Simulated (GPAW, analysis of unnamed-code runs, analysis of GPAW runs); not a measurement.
**Charge-transition level of the Co on the Ga site in GaAs (PBE) (GPAW)**

Subject: Co on the Ga site in GaAs. Wanted: its charge-transition level, in one set-up (PBE, plane waves 500 eV, 32-site cell, PBE lattice, k: the single point 1/4 1/4 1/4 then 2x2x2 shifted, no spin, dielectric constants 10.9 and 12.9 (handbook)). The model is a cell of 32 host atoms with 1 Ga taken out and 1 Co put in. The level is the Fermi energy at which two charge states have equal formation energy, after a correction for the images of the charge.

What was measured. (0/-1) level above the valence-band top: 0.16 eV (quoted in “First-principles investigation of the assumptions underlying model-Hamiltonian approaches to ferromagnetism of 3d impurities in III-V semiconductors”, 2004, Priya Mahadevan and Alex Zunger, quoting earlier work (2003)). The calculation is set beside it at the end.

Calculated with GPAW 26.7.0; GPAW plane-wave PAW DFT, PBE; relaxation of all atoms of a defect supercell.

### Step 1. The structure

The cell holds 32 atoms: 15 Ga, 1 Co and 16 As. Its edges and angles: a = 9.988 Å, b = 9.988 Å, c = 9.988 Å, α = 109.5°, β = 109.5°, γ = 109.5°. It derives from GaAs (space group F-43m). Nearest the centre at fractional (0.250, 0.500, 0.250): Co7 at 0.05 Å, As23 at 2.46 Å, As22 at 2.48 Å, As19 at 2.49 Å, As28 at 2.51 Å, Ga14 at 4.03 Å, Ga2 at 4.04 Å, Ga10 at 4.06 Å.

The host's primitive cell comes from a first run (GPAW plane-wave PAW DFT, PBE; relaxation of cell and atoms of a defect-free cell): vectors of 4.078, 4.078 and 4.078 Å. That is 23.97 Å³ an atom, 6.1 % over the diffraction cell's volume. The supercell is built on it.

### Step 2. Relaxation, charge 0

Every later number rests on the structure around the defect, so the atoms are relaxed at the host's lattice first.

Input file run.py:

```python
import numpy as np
from ase.io import read, write
from ase.parallel import parprint, world
from gpaw import GPAW, PW
from ase.optimize import BFGS

atoms = read('POSCAR')
calc = GPAW(mode=PW(500),
            xc='PBE',
            kpts=[[0.25, 0.25, 0.25]],
            occupations={'name': 'fermi-dirac', 'width': 0.01},
            nbands=77,
            convergence={'density': 1e-05, 'forces': 0.001},
            maxiter=150,
            symmetry='off',
            txt='gpaw.txt')
atoms.calc = calc
opt = BFGS(atoms, trajectory='relax.traj', logfile='-')
done = opt.run(fmax=0.02, steps=80)
parprint('Converged:', done)
energy = atoms.get_potential_energy()
forces = atoms.get_forces()
parprint(f'Energy: {energy:.6f} eV, largest force {np.linalg.norm(forces, axis=1).max():.4f} eV/A')
calc.write('gs.gpw')
write('final.xyz', atoms)
for s in range(calc.get_number_of_spins()):
    parprint('Levels (eV), spin', s, calc.get_eigenvalues(kpt=0, spin=s)[-16:].round(3))
```

Input file POSCAR:

```
Ga Co Ga As
 1.0000000000000000
    -5.7666910817914703    5.7666910817914712   -5.7666910817914774
     5.7666910817914729    5.7666910817914792    5.7666910817914951
     5.7666910817914765   -5.7666910817914800   -5.7666910817914951
 Ga  Co  Ga  As 
   6   1   9  16
Direct
 -0.0019713169851746 -0.0047710882377653  0.0008719952699732
  0.0048487028341244  0.2553161374001245  0.7547856159992407
 -0.0028566044281331  0.4971221751166614  0.5023017539492791
  0.0029075756659194  0.7549507190859427  0.2496948299874859
  0.2518814003267145  0.0024642294899157  0.7469058480675945
  0.2532399651795700  0.2514914483810979  0.5058252150522448
  0.2455893745404977  0.5011888161198876  0.2502861806504592
  0.2520958762356852  0.7537758700439051 -0.0019817693014735
  0.5030961841189263  0.0035725175095279  0.4983466576641065
  0.5022141582255107  0.2544378093389408  0.2556712536618735
  0.5058491801350837  0.5043688515926937  0.0040355847852423
  0.5058429258145684  0.7519137594361425  0.7537673415178499
  0.7461580666304005 -0.0018902211108993  0.2441882623280140
  0.7555547049526860  0.2544463948089108  0.0019148681485778
  0.7546988674304563  0.5007847057091780  0.7546849878364138
  0.7483630429017969  0.7480867734027372  0.5035290746619271
  0.0001560455114871  0.0050682899839947  0.7500364331015382
 -0.0058778622974057  0.2462893907098676  0.4955803520642103
  0.0024066744290174  0.5050771719347097  0.2496913122286954
  0.0027755729933293  0.7547249798772996 -0.0006658529579902
  0.2557159571152687  0.0042116898458758  0.5045932449791553
  0.2501339321027633  0.2531328730427907  0.2551744913889690
  0.2467252257651934  0.4971822424972727  0.0020521940619464
  0.2468426861832144  0.7492280049354203  0.7529133735747832
  0.4945996316158967 -0.0025924373087232  0.2449680062601675
  0.4992946120791613  0.2548313007638298  0.0004590322582170
  0.4981117542029764  0.4944828428861398  0.7495546736159733
  0.4983923507889553  0.7541725477486841  0.5020053461254301
  0.7533478315396075  0.0046870087386660 -0.0004067041129043
  0.7448458943881154  0.2502712913719020  0.7480014358404519
  0.7539136591662747  0.4978885976286386  0.5009700475224090
  0.7444207906111884  0.7461421354378541  0.2450396474852028
```

Launch:

```sh
> OMP_NUM_THREADS=1 mpirun -n 4 gpaw python run.py > stdout
```

Log:

```text
__  _  _
 | _ |_)|_||  |
 |__||  | ||/\| - 26.7.0

Input parameters:
  mode=PW(ecut=500.0),
  convergence={'density': 1e-05, 'forces': 0.001},
  kpts=KPoints(kpts=array([[0.25, 0.25, 0.25]])),
  maxiter=150,
  nbands=77,
  occupations=Occupations(name='fermi-dirac', width=0.01),
  symmetry=Symmetry(point_group=False, time_reversal=False),
  xc=XC(name='PBE')

Diagonalizing LCAO Hamiltonian
Converting LCAO to pw mode

                               Ga As

                                     Ga
                           As
                        Ga
                             As As
                             Co
                    As            As
                 Ga Ga         Ga  Ga
                      Ga As         Ga As
             As            As As
                            Ga
                  As            As
               Ga            Ga  Ga
                       As
                     Ga
                         As As
                          Ga

Atoms  # Å, Bohr magnetons
|    | symbol |         x |         y |         z |    initial magnetic moments |
|----|--------|-----------|-----------|-----------|-----------------------------|
|  0 |     Ga | -0.011117 | -0.043910 | -0.021174 | ( 0.0000,  0.0000,  0.0000) |
|  1 |     Ga |  5.796984 | -2.852325 | -2.908247 | ( 0.0000,  0.0000,  0.0000) |
|  2 |     Ga |  5.779842 | -0.046342 | -0.013396 | ( 0.0000,  0.0000,  0.0000) |
|  3 |     Ga |  5.776713 |  2.930422 |  2.896888 | ( 0.0000,  0.0000,  0.0000) |
|  4 |     Ga |  2.868864 | -2.840443 | -5.745487 | ( 0.0000,  0.0000,  0.0000) |
|  5 |     Ga |  2.906855 | -0.006308 | -2.927021 | ( 0.0000,  0.0000,  0.0000) |
|  6 |     Co |  2.917286 |  2.863116 |  0.030640 | ( 0.0000,  0.0000,  0.0000) |
|  7 |     Ga |  2.881605 |  5.811980 |  2.904462 | ( 0.0000,  0.0000,  0.0000) |
|  8 |     Ga | -0.006787 |  0.047991 | -5.754410 | ( 0.0000,  0.0000,  0.0000) |
|  9 |     Ga |  0.045527 |  2.889001 | -2.903227 | ( 0.0000,  0.0000,  0.0000) |
| 10 |     Ga |  0.014735 |  5.802343 | -0.031809 | ( 0.0000,  0.0000,  0.0000) |
| 11 |     Ga |  5.765758 |  2.906351 | -2.927729 | ( 0.0000,  0.0000,  0.0000) |
| 12 |     Ga | -2.905605 |  2.883804 | -5.721922 | ( 0.0000,  0.0000,  0.0000) |
| 13 |     Ga | -2.878694 |  5.813322 | -2.900779 | ( 0.0000,  0.0000,  0.0000) |
| 14 |     Ga |  2.887791 |  2.887951 | -5.816280 | ( 0.0000,  0.0000,  0.0000) |
| 15 |     Ga |  2.902103 |  5.725867 | -2.905290 | ( 0.0000,  0.0000,  0.0000) |
| 16 |     As |  4.353556 | -4.295101 | -4.296901 | ( 0.0000,  0.0000,  0.0000) |
| 17 |     As |  4.312029 | -1.471480 | -1.403688 | ( 0.0000,  0.0000,  0.0000) |
| 18 |     As |  4.338638 |  1.486610 |  1.458853 | ( 0.0000,  0.0000,  0.0000) |
| 19 |     As |  4.332420 |  4.372111 |  4.340100 | ( 0.0000,  0.0000,  0.0000) |
| 20 |     As |  1.459486 | -1.410911 | -4.360181 | ( 0.0000,  0.0000,  0.0000) |
| 21 |     As |  1.488806 |  1.430672 | -1.454218 | ( 0.0000,  0.0000,  0.0000) |
| 22 |     As |  1.456143 |  4.278050 |  1.432474 | ( 0.0000,  0.0000,  0.0000) |
| 23 |     As |  7.238920 |  1.402213 | -1.444718 | ( 0.0000,  0.0000,  0.0000) |
| 24 |     As | -1.454498 |  1.424599 | -4.279808 | ( 0.0000,  0.0000,  0.0000) |
| 25 |     As | -1.407097 |  4.346164 | -1.412391 | ( 0.0000,  0.0000,  0.0000) |
| 26 |     As |  4.301523 |  1.401536 | -4.343377 | ( 0.0000,  0.0000,  0.0000) |
| 27 |     As |  4.369915 |  4.328245 | -1.419904 | ( 0.0000,  0.0000,  0.0000) |
| 28 |     As | -4.319641 |  4.373698 | -4.314950 | ( 0.0000,  0.0000,  0.0000) |
| 29 |     As |  1.461434 |  1.425040 | -7.165552 | ( 0.0000,  0.0000,  0.0000) |
| 30 |     As |  1.412522 |  4.329817 | -4.365357 | ( 0.0000,  0.0000,  0.0000) |
| 31 |     As |  1.422994 |  7.182548 | -1.403141 | ( 0.0000,  0.0000,  0.0000) |

Unit cell  # Å
| periodic |         x |         y |         z |  lengths |     angles |
|----------|-----------|-----------|-----------|----------|------------|
|      yes | -5.766691 |  5.766691 | -5.766691 | 9.988202 | 109.471221 |
|      yes |  5.766691 |  5.766691 |  5.766691 | 9.988202 | 109.471221 |
|      yes |  5.766691 | -5.766691 | -5.766691 | 9.988202 | 109.471221 |

Number of symmetries: 1
Symmetry operations  # r_c * U_cc + t_c -> r_c
|   | kind |            matrix            |
|---|------|------------------------------|
| 0 |  E   |  1, 0, 0,  0, 1, 0,  0, 0, 1 |

BZ-sampling:
  Number of BZ points: 1
  Number of IBZ points: 1

K-points  # in reciprocal-cell coordinates
|   |                                coordinates |     weight |
|---|--------------------------------------------|------------|
| 0 | (  0.25000000,   0.25000000,   0.25000000) | 1.00000000 |

Plane wave coefficients: 19512
Cutoff: 500.0 eV

Spin-components: 1 (collinear spins)
Bands:           77
Projectors:      161
Spin-degeneracy: 2
Datatype:        complex128

Density:
  Valence electrons: 134.0
  Components: 1
  Grid points: [54 54 54]
  Charge: 0.0  # |e|

Potential:
  Grid points: [54 54 54]

species:
  Ga:
    name:    Gallium
    Z:       31.0
    valence: 3
    core:    28
    charge:  0.0  # [|e|]
    compensation charges:
      type: gauss
      rc: 0.37  # [Å]
      lmax: 2
    cutoffs:
      filter: 2.06  # [Å]
      core: 4.17  # [Å]
    projectors
    | kind |    occ | energy [eV] | rcut [Å] |
    |------|--------|-------------|----------|
    |   4s |  2.000 |      -8.945 |    1.164 |
    |   4p |  1.000 |      -2.580 |    1.164 |
    |    s |        |      18.266 |    1.164 |
    |    p |        |      24.631 |    1.164 |
    |    d |        |       0.000 |    1.164 |

    Using partial waves for Ga as LCAO basis

  Co:
    name:    Cobalt
    Z:       27.0
    valence: 9
    core:    18
    charge:  0.0  # [|e|]
    compensation charges:
      type: gauss
      rc: 0.32  # [Å]
      lmax: 2
    cutoffs:
      filter: 1.87  # [Å]
      core: 2.55  # [Å]
    projectors
    | kind |    occ | energy [eV] | rcut [Å] |
    |------|--------|-------------|----------|
    |   4s |  2.000 |      -5.469 |    1.005 |
    |   4p |  0.000 |      -1.277 |    1.058 |
    |   3d |  7.000 |      -8.205 |    1.005 |
    |    s |        |      21.742 |    1.005 |
    |    p |        |      25.934 |    1.058 |
    |    d |        |      19.007 |    1.005 |

    Using partial waves for Co as LCAO basis

  As:
    name:    Arsenic
    Z:       33.0
    valence: 5
    core:    28
    charge:  0.0  # [|e|]
    compensation charges:
      type: gauss
      rc: 0.33  # [Å]
      lmax: 2
    cutoffs:
      filter: 1.87  # [Å]
      core: 2.96  # [Å]
    projectors
[...]
Initialization done in: 0.728 s

convergence criteria:
- Maximum integral of absolute [dens]ity change: 1e-05 electrons / valence electron
- Maximum change in the atomic [forces] across last 2 cycles: 0.001 eV/Ang OR
Maximum error relative to the maximum force is below inf
- Maximum [total energy] change in last 3 cyles: 0.0005 eV / valence electron
- Maximum integral of absolute [eigenst]ate change: 4e-08 eV^2 / valence electron
maximum number of iterations: 150

SCF iterations
|iter     | |      energy | eigst |  dens |force |
|---------|-|-------------|-------|-------|------|
|iter:   1| | -133.360280c| -5.19 |       |      |
[...]
|iter:   3| | -133.360200c| -6.65 | -3.57 |      |
|iter:   4| | -133.360175c| -6.35 | -3.74 |      |
|iter:   5| | -133.360174c| -6.95 | -3.98 |      |
[...]
|iter:   7| | -133.360172c| -7.62c| -4.36 |      |
|iter:   8| | -133.360173c| -8.15c| -4.49 |      |
|iter:   9| | -133.360173c| -8.33c| -4.70 |      |
|iter:  10| | -133.360173c| -7.90c| -4.88 |      |
|iter:  11| | -133.360173c| -8.46c| -5.27c|-1.90 |
|iter:  12| | -133.360173c| -8.96c| -5.18c|-2.66 |
|iter:  13| | -133.360173c| -8.79c| -5.58c|-3.65c|

Converged in 13 steps
SCF loop duration: 19.302 s (1.485 s/step)
Energy contributions relative to reference atoms: (reference = -1815220.360442)

Energy contributions:
  Kinetic:         290.907837
  Coulomb:        -260.625581
  Zero:              0.347311
  External:          0.000000
  Xc:             -163.970757
  Entropy:          -0.037966
  Spinorbit:         0.000000
  ----------------------------
  Free energy:    -133.379156
  Extrapolated:   -133.360173

dipole moment: (-103.397926, -104.429927, 78.339744)  # |e|*Ang

Fermi level: 4.739
Eigenvalues  # (at kpt = [0.250, 0.250, 0.250])
| band index |      eig [eV] | occ [0-2] |
|------------|---------------|-----------|
[...]
|        ... |               |           |
[...]
|        ... |               |           |
[...]
Gap: 0.794 eV
Transition (v -> c):
  (s=0, k=0, n=65, [0.25, 0.25, 0.25]) -> (s=0, k=0, n=66, [0.25, 0.25, 0.25])
No difference between direct/indirect transitions

Forces  # eV/Ang
|        x |        y |        z |
|----------|----------|----------|
[...]
Ga As

                                    Ga
                           As
                        Ga
                             As As
                             Co
                 Ga As         Ga As
                     Ga  As        Ga
                      Ga            Ga As
             As            As As
                            Ga
                  As            As
               Ga            Ga  Ga
                       As
                    Ga
                         As As
                          Ga

Atoms  # Å, Bohr magnetons
|    | symbol |         x |         y |         z |    initial magnetic moments |
|----|--------|-----------|-----------|-----------|-----------------------------|
[...]
|  6 |     Co |  2.891849 |  2.887879 |  0.002228 | ( 0.0000,  0.0000,  0.0000) |
[...]
|  8 |     Ga | -0.022943 | -0.021988 | -5.773075 | ( 0.0000,  0.0000,  0.0000) |
|  9 |     Ga |  0.037430 |  2.880345 | -2.860068 | ( 0.0000,  0.0000,  0.0000) |
| 10 |     Ga |  0.040492 |  5.740154 |  0.005694 | ( 0.0000,  0.0000,  0.0000) |
| 11 |     Ga |  5.749732 |  2.897757 | -2.858306 | ( 0.0000,  0.0000,  0.0000) |
| 12 |     Ga | -2.874777 |  2.889838 | -5.764416 | ( 0.0000,  0.0000,  0.0000) |
| 13 |     Ga | -2.865634 |  5.798402 | -2.905655 | ( 0.0000,  0.0000,  0.0000) |
| 14 |     Ga |  2.894248 |  2.886999 | -5.765487 | ( 0.0000,  0.0000,  0.0000) |
| 15 |     Ga |  2.900393 |  5.747043 | -2.860554 | ( 0.0000,  0.0000,  0.0000) |
[...]
| 24 |     As | -1.429610 |  1.442032 | -4.317231 | ( 0.0000,  0.0000,  0.0000) |
| 25 |     As | -1.426212 |  4.332841 | -1.447095 | ( 0.0000,  0.0000,  0.0000) |
| 26 |     As |  4.344853 |  1.438812 | -4.322635 | ( 0.0000,  0.0000,  0.0000) |
| 27 |     As |  4.227594 |  4.227147 | -1.346499 | ( 0.0000,  0.0000,  0.0000) |
| 28 |     As | -4.320691 |  4.338331 | -4.318213 | ( 0.0000,  0.0000,  0.0000) |
| 29 |     As |  1.444096 |  1.439792 | -7.209582 | ( 0.0000,  0.0000,  0.0000) |
| 30 |     As |  1.444545 |  4.337363 | -4.322693 | ( 0.0000,  0.0000,  0.0000) |
| 31 |     As |  1.447948 |  7.207667 | -1.445145 | ( 0.0000,  0.0000,  0.0000) |

Unit cell  # Å
| periodic |         x |         y |         z |  lengths |     angles |
|----------|-----------|-----------|-----------|----------|------------|
|      yes | -5.766691 |  5.766691 | -5.766691 | 9.988202 | 109.471221 |
|      yes |  5.766691 |  5.766691 |  5.766691 | 9.988202 | 109.471221 |
|      yes |  5.766691 | -5.766691 | -5.766691 | 9.988202 | 109.471221 |

Initialization done in: 0.728 s

convergence criteria:
- Maximum integral of absolute [dens]ity change: 1e-05 electrons / valence electron
- Maximum change in the atomic [forces] across last 2 cycles: 0.001 eV/Ang OR
Maximum error relative to the maximum force is below inf
- Maximum [total energy] change in last 3 cyles: 0.0005 eV / valence electron
- Maximum integral of absolute [eigenst]ate change: 4e-08 eV^2 / valence electron
maximum number of iterations: 150

SCF iterations
|iter     | |      energy | eigst |  dens |force |
|---------|-|-------------|-------|-------|------|
|iter:   1| | -133.360403c| -5.19 |       |      |
|iter:   2| | -133.360369c| -6.52 | -3.50 |      |
|iter:   3| | -133.360341c| -6.86 | -3.61 |      |
|iter:   4| | -133.360316c| -6.74 | -3.73 |      |
|iter:   5| | -133.360310c| -6.76 | -3.94 |      |
|iter:   6| | -133.360311c| -7.32 | -4.19 |      |
|iter:   7| | -133.360311c| -7.96c| -4.34 |      |
|iter:   8| | -133.360310c| -7.64c| -4.48 |      |
|iter:   9| | -133.360310c| -8.11c| -4.72 |      |
|iter:  10| | -133.360310c| -8.50c| -4.85 |      |
|iter:  11| | -133.360310c| -8.16c| -5.03c|-1.83 |
|iter:  12| | -133.360310c| -9.19c| -5.39c|-3.54c|

Converged in 12 steps
SCF loop duration: 17.051 s (1.421 s/step)
Energy contributions relative to reference atoms: (reference = -1815220.360442)

Energy contributions:
  Kinetic:         290.911492
  Coulomb:        -260.628931
  Zero:              0.347378
  External:          0.000000
  Xc:             -163.971275
  Entropy:          -0.037949
  Spinorbit:         0.000000
  ----------------------------
  Free energy:    -133.379285
  Extrapolated:   -133.360310

dipole moment: (-103.418305, -104.441837, 78.321142)  # |e|*Ang

Fermi level: 4.740
Eigenvalues  # (at kpt = [0.250, 0.250, 0.250])
| band index |      eig [eV] | occ [0-2] |
|------------|---------------|-----------|
[...]
|        ... |               |           |
[...]
|         67 |         4.748 |     0.619 |
|         68 |         4.749 |     0.595 |
|         69 |         5.659 |     0.000 |
|         70 |         5.663 |     0.000 |
|         71 |         5.664 |     0.000 |
|         72 |         5.853 |     0.000 |
|         73 |         6.556 |     0.000 |
|        ... |               |           |
|         76 |         6.577 |     0.000 |

Gap: 0.794 eV
Transition (v -> c):
  (s=0, k=0, n=65, [0.25, 0.25, 0.25]) -> (s=0, k=0, n=66, [0.25, 0.25, 0.25])
No difference between direct/indirect transitions

Forces  # eV/Ang
|        x |        y |        z |
|----------|----------|----------|
[...]
|  0.00024 | -0.00013 | -0.00702 |  # As  24
|  0.00306 | -0.00097 |  0.00024 |  # As  25
| -0.00072 |  0.00382 | -0.00535 |  # As  26
| -0.00197 | -0.00734 | -0.00203 |  # As  27
|  0.00551 | -0.00241 | -0.00474 |  # As  28
| -0.00568 |  0.00129 | -0.00348 |  # As  29
|  0.00166 |  0.00038 | -0.00279 |  # As  30
|  0.00631 |  0.00272 | -0.00359 |  # As  31

# Writing to gs.gpw (mode='')
```

Run time: 7.3 min. Hardware: 4 MPI ranks of Arm Neoverse V2, shared host; peak memory 1.2 GiB.

The run converged, but on settings that a careful run would not use, so its numbers are not the defect's.

(Continued in part 2 of 4.)

[Logs are printed without paths, hosts, clocks, repeated set-up lines and the standing remarks that a program may print on its own settings, such as how far it seeks lower states.]

[Hosts, paths, dates, database ids (printed as entryN), source tags and the programs' standing remarks are cut or masked in the printed files.]

[For some hosts the program warned that the k-mesh of the response run may be too coarse for force constants and the static dielectric constant; such warnings are not shown here.]
